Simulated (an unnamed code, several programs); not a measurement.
An ordered 8-atom cell of Al3GaSb4 on the zincblende lattice (I-42m), relaxed with r2SCAN in the unnamed code (plane waves, PAW): the symmetry is I-42m (No. 121, tetragonal); a = 6.167 Å, c = 12.334 Å in the conventional setting, 29.32 Å³ an atom. Al has 4 Sb at 2.67 Å; Sb has 1 Ga at 2.66 Å and 3 Al at 2.67–2.68 Å; Al has 4 Sb at 2.68 Å; Ga has 4 Sb at 2.66 Å. The cell was then scaled with its shape and fractional coordinates held, which makes it stiffer than a relaxed compression. These are computed values for a spin-unpolarised cell that may be hypothetical; none is a measurement.

```tsv
V (Å³/atom)	E (meV/atom)
27.562	20.28
29.322	0.00
30.201	4.32
31.081	16.36
```

Q: Pass a cubic E = c₀ + c₁u + c₂u² + c₃u³, with u = V − 29.542 Å³, through these points.

A: c₀ = 0.28, c₁ = +2.539, c₂ = 5.684, c₃ = -0.3536 (meV and Å³).

Q: Where is the minimum, and what bulk modulus follows?

A: dE/du = 0 at u = -0.219, so V₀ = 29.32 Å³. B = V₀ d²E/dV² = 29.32 × (2c₂ + 6c₃u) = 29.32 × 11.832 = 347 meV/Å³, and 1 meV/Å³ is 0.16022 GPa: 56 GPa. A third-order Birch-Murnaghan fit to all five points gives 29.32 Å³ and 55 GPa.

Q: Predict the energy and the pressure at the withheld volume, 28.442 Å³.

A: With u = -1.100: E ≈ 4.84 meV and P = −dE/dV ≈ +1.80 GPa. The run gives 4.78 meV and, from its stress, +1.79 GPa.

Cost: 5 of the runs behind this (r2SCAN single point; inputs of 8 atoms) took 27 to 31 s of wall time each (median 29 s), on 2 threads of Arm Neoverse V2. Launch command: `dft run input.yaml --threads 2 --pin off --max-ram 3686MiB --backend cpu --events-out ev --progress --plain --runs-dir out`. The hosts were shared, so the times are rough. The unnamed code was a development build.
